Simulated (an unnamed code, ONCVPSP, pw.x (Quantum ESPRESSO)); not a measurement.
## Equation-of-state test of one ONCV potential (molybdenum (Mo))

- Element: molybdenum
- Generator: ONCVPSP 4.0.1.1 (patched build)
- Type: optimised norm-conserving Vanderbilt (ONCV)
- Functional: PBE
- Relativity: scalar-relativistic
- Frozen core: [Ar] 3d10
- Valence charge: 14
- Reference configuration: 4s2 4p6 4d5 5s1
- Partial waves: 4s+5s: rc 1.80 bohr, ncon 4, nbas 7, qcut 5.5 1/bohr, 2 projectors; 4p: rc 1.70 bohr, ncon 5, nbas 8, qcut 7.6 1/bohr, 2 projectors, debl 2.7 Ha; 4d: rc 1.75 bohr, ncon 4, nbas 7, qcut 5.4 1/bohr, 2 projectors, debl 4 Ha
- Local potential: polynomial inside 1.60 bohr (lpopt 5, dvloc0 4 Ha)
- Core correction: none

Atomic tests: cutoffs needed: 26 Ha and 52 Ha (the cutoffs (Ha) at which the residual kinetic energy of the hardest occupied pseudo-wave falls to 1 and 0.1 mHa per electron); ghost test: no bound ghost flagged; no localised positive-energy state flagged; largest excitation error: +3.6 meV (all-electron minus pseudo) for 4s2 4p6 4d3 5s0, out of 4 test configurations.

Crystal test: bcc Mo in pw.x 7.5, no spin, 15³ k-points, Fermi–Dirac smearing 0.01 Ry, cutoffs 125/500 Ry. The reference is all-electron LAPW (unnamed code) with the same functional, mesh and smearing; V0 and B0 come from Birch–Murnaghan fits to the pressures at five volumes. Errors are pseudo minus all-electron; Δ is the rms difference of the E(V) curves that follow from these fits, minima aligned, over ±6 % about the mean V0. Mesh and smearing are coarse, so the numbers serve the comparison and aren't converged zero-temperature values; the lattice is a test structure that the element need not adopt.

```tsv
V (Å³/atom)	P all-electron (GPa)	P pseudo (GPa)
15.012	14.82	16.47
15.407	6.93	8.38
15.802	-0.00	1.28
16.197	-6.08	-4.95
16.592	-11.41	-10.40
```

All-electron: a0 = 3.162 Å (V0 = 15.80 Å³/atom), B0 = 259.2 GPa.

Pseudopotential: mean pressure error (GPa): +1.31; a0 (Å): 3.167; a0 error (%): +0.16; B0 error (%): +0.4; Δ (meV/atom): 4.4.

Q: At the middle volume, how do free energy and pressure move when the wave cutoff is lowered (ecutrho kept at four times it)?

A:

| cutoff (Ry) | shift of F (meV/atom) | shift of P (GPa) |
| --- | --- | --- |
| 56 | +101.4 | -2.49 |
| 75 | +67.9 | -0.17 |
| 100 | +20.2 | -1.04 |

Input at the middle volume:

```
&control
  calculation='scf', prefix='x', pseudo_dir='./', outdir='./tmp', tstress=.true., disk_io='none'
/
&system
  ibrav=0, nat=1, ntyp=1, ecutwfc=125, ecutrho=500, nbnd=15,
  occupations='smearing', smearing='fd', degauss=0.01
/
&electrons
  conv_thr=1e-09, mixing_beta=0.4, electron_maxstep=70
/
ATOMIC_SPECIES
Mo 1.0 Mo.UPF
CELL_PARAMETERS angstrom
  -1.58082582 1.58082582 1.58082582
  1.58082582 -1.58082582 1.58082582
  1.58082582 1.58082582 -1.58082582
ATOMIC_POSITIONS crystal
Mo 0.0000 0.0000 0.0000
K_POINTS automatic
15 15 15 0 0 0
```

```bash
pw.x < Mo.scf.in > Mo.scf.out
```

Lines of the output:

```
Message from routine setup:
     using ibrav=0 with symmetry is DISCOURAGED, use correct ibrav instead
     lattice parameter (alat)  =       5.1742  a.u.
     unit-cell volume          =     106.6372 (a.u.)^3
     number of electrons       =        14.00
     number of Kohn-Sham states=           15
     kinetic-energy cutoff     =     125.0000  Ry
     charge density cutoff     =     500.0000  Ry
     scf convergence threshold =      1.0E-09
     Exchange-correlation= PBE
     number of k points=   120  Fermi-Dirac smearing, width (Ry)=  0.0100
     iteration #  1     ecut=   125.00 Ry     beta= 0.40
     total energy              =    -137.00805796 Ry
     estimated scf accuracy    <       0.12747544 Ry
     iteration #  2     ecut=   125.00 Ry     beta= 0.40
     total energy              =    -137.01519602 Ry
     estimated scf accuracy    <       0.01273388 Ry
     iteration #  3     ecut=   125.00 Ry     beta= 0.40
     total energy              =    -137.01664023 Ry
     estimated scf accuracy    <       0.00107267 Ry
     iteration #  4     ecut=   125.00 Ry     beta= 0.40
     total energy              =    -137.01668560 Ry
     estimated scf accuracy    <       0.00003669 Ry
     iteration #  5     ecut=   125.00 Ry     beta= 0.40
     total energy              =    -137.01668894 Ry
     estimated scf accuracy    <       0.00000265 Ry
     iteration #  6     ecut=   125.00 Ry     beta= 0.40
     total energy              =    -137.01668949 Ry
     estimated scf accuracy    <       0.00000008 Ry
     iteration #  7     ecut=   125.00 Ry     beta= 0.40
     total energy              =    -137.01668948 Ry
     estimated scf accuracy    <       0.00000002 Ry
     iteration #  8     ecut=   125.00 Ry     beta= 0.40
     the Fermi energy is    20.9966 ev
!    total energy              =    -137.01668949 Ry
     estimated scf accuracy    <          1.8E-10 Ry
     smearing contrib. (-TS)   =      -0.00303006 Ry
     The total energy is F=E-TS. E is the sum of the following terms:
     one-electron contribution =     -20.23430037 Ry
     hartree contribution      =      18.29571676 Ry
     xc contribution           =     -15.68915772 Ry
     ewald contribution        =    -119.38591808 Ry
     convergence has been achieved in   8 iterations
          total   stress  (Ry/bohr**3)                   (kbar)     P=       12.81
     Message from routine punch:
     Nothing written, as per user request (disk_io='none')
```

The run at the middle volume (120 k-points, 8 iterations) took about 1.7 min on one core of a shared host (Neoverse-N1, 64 threads, 124 GiB, load 56).
